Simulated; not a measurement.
A plane-wave run on ScCu

input.yaml

```yaml
crystal:
  lattice:
    - [6.160567, -0.029789, -0.013217]
    - [-0.029789, 6.176629, -0.099193]
    - [-0.013217, -0.099193, 6.239897]
  atoms:
    - { symbol: Sc, position: [0.230231, 0.221884, 0.213759] }
    - { symbol: Sc, position: [0.255357, 0.746199, 0.235321] }
    - { symbol: Sc, position: [0.774102, 0.265383, 0.253606] }
    - { symbol: Sc, position: [0.747445, 0.228757, 0.72256] }
    - { symbol: Sc, position: [0.730097, 0.746047, 0.262179] }
    - { symbol: Sc, position: [0.736566, 0.760181, 0.75901] }
    - { symbol: Sc, position: [0.243921, 0.256132, 0.754684] }
    - { symbol: Sc, position: [0.250118, 0.743304, 0.754081] }
    - { symbol: Cu, position: [0.992312, 0.984484, 0.987533], spin: 1.0 }
    - { symbol: Cu, position: [0.99392, 0.48838, 0.990498], spin: 1.0 }
    - { symbol: Cu, position: [0.48918, 0.99816, 0.005204], spin: 1.0 }
    - { symbol: Cu, position: [0.491485, 0.99936, 0.494351], spin: 1.0 }
    - { symbol: Cu, position: [0.529465, 0.499495, 0.990878], spin: 1.0 }
    - { symbol: Cu, position: [0.476079, 0.490342, 0.516414], spin: 1.0 }
    - { symbol: Cu, position: [0.030468, 0.998957, 0.509449], spin: 1.0 }
    - { symbol: Cu, position: [0.996447, 0.494699, 0.489681], spin: 1.0 }
kpoints:
  mp_grid: { grid: [3, 3, 3], shift: [0.5, 0.5, 0.0] }
magnetization:
  spin_polarized: true
scf:
  occupations: { method: fermi_dirac }
  lower_state_search: "off"
  max_iter: 200
hamiltonian:
  pseudopotentials: { kind: paw }
  xc: pbe
basis:
  ecutwfc: 420
  fft_grid_basis: typed
output:
  forces: true
  stress: true
  eigenvalues: true
  populations: true
  elf: true
  write_potential: true
  volumetric_format: npy
  dos:
    e_range: [-12, 8]
    de: 0.05
    projected: { site_lists: { Cu: [Cu], Sc: [Sc] } }
checkpoint:
  read: saved_state
```

The saved state is an earlier solution for the same cell, perhaps on another mesh. The state carries no moments; the state need not be the lowest.

Excerpt of what it printed:

```
Magnetization:  0.0000 μB (120.0000 up, 120.0000 down)
Absolute magnetization: 0.0000 μB (∫|ρ↑−ρ↓|, with the PAW one-centre terms)
Spin contamination: 0.0000 ħ² per cell (⟨S²⟩ above its minimum at these occupations)
Per-site moments (μB) at R_I (Å): [(1.472e-6, 1.0183), (-1.290e-6, 1.0659), (-6.528e-7, 0.9991), (-1.189e-6, 1.0380), (-2.065e-7, 1.0513), (1.506e-6, 1.0312), (-2.759e-7, 1.0422), (-7.925e-7, 1.0509), (-2.028e-8, 1.0189), (7.382e-8, 1.0535), (5.603e-9, 1.0183), (1.102e-7, 1.0380), (5.356e-8, 1.0468), (5.996e-8, 1.0489), (9.722e-8, 1.0422), (2.225e-8, 0.9991)]
Free energy (F): -70089.4478 eV
Harris-Foulkes:  -70089.4478 eV  (|F-HF|=2.40e-9)
Internal energy: -70089.1754 eV  (E = F + TS)
E sigma→0 (E₀):  -70089.3116 eV
Entropy (-TS):   -0.2725 eV (-17.031 meV/atom)
Fermi energy:    15.1280 eV
--- Forces (eV/Å), atoms counted from 1 ---
  atom   1  Sc     1.3049     1.5875     1.8086
  atom   2  Sc    -0.7453    -1.0769     0.4979
  atom   3  Sc    -1.8111    -1.3407    -0.6394
  atom   4  Sc     0.0826     0.9651     1.0101
  atom   5  Sc     1.1624     0.5585     0.1235
  atom   6  Sc     0.4481    -1.0349    -0.9178
  atom   7  Sc     0.2750    -0.4111    -0.4718
  atom   8  Sc    -0.1296     0.2178    -0.2761
  atom   9  Cu    -0.3323    -0.0048    -0.0013
  atom  10  Cu    -0.5911     0.7152    -0.0419
  atom  11  Cu     0.8226     0.2067    -0.1773
  atom  12  Cu    -0.6378     0.2017    -0.2740
  atom  13  Cu    -0.4795    -0.5711    -0.0516
  atom  14  Cu     0.4185    -0.1257    -0.7333
  atom  15  Cu    -0.4723    -0.4785    -0.4061
  atom  16  Cu     0.6851     0.5912     0.5505
--- Stress (GPa, compression-positive) ---
       19.7026       0.8857       0.2328
        0.8857      18.9156       2.5337
        0.2328       2.5337      21.5413
  P = ⅓ Tr σ = 20.0532 GPa (200.532 kbar)
--- Löwdin populations: 16 sites ---
  site symbol       q [e]    m [muB]
     0     Sc     11.0569     0.0000
     1     Sc     11.0117     0.0000
     2     Sc     11.0310     0.0000
     3     Sc     11.0314     0.0000
     4     Sc     10.9955     0.0000
     5     Sc     11.0372     0.0000
     6     Sc     11.0564     0.0000
     7     Sc     11.0384     0.0000
     8     Cu     18.6619     0.0000
     9     Cu     18.6692     0.0000
    10     Cu     18.6619     0.0000
    11     Cu     18.6698     0.0000
    12     Cu     18.6759     0.0000
    13     Cu     18.6825     0.0000
    14     Cu     18.6741     0.0000
    15     Cu     18.6751     0.0000
  spilling = 0.0099 (of n_electrons = 240.0000)
```

Total energies depend on the potentials used, so only differences within one code and one set of settings carry meaning.

Origin: a cell with some sites substituted, so it need not be a known compound. Caveats: the k mesh is coarse if the cell is a metal; atoms or cell far from equilibrium.

Timing: the run behind this (16 atoms in its input) needed 2.8 min on 2 threads (processor not recorded). The program was a development build.
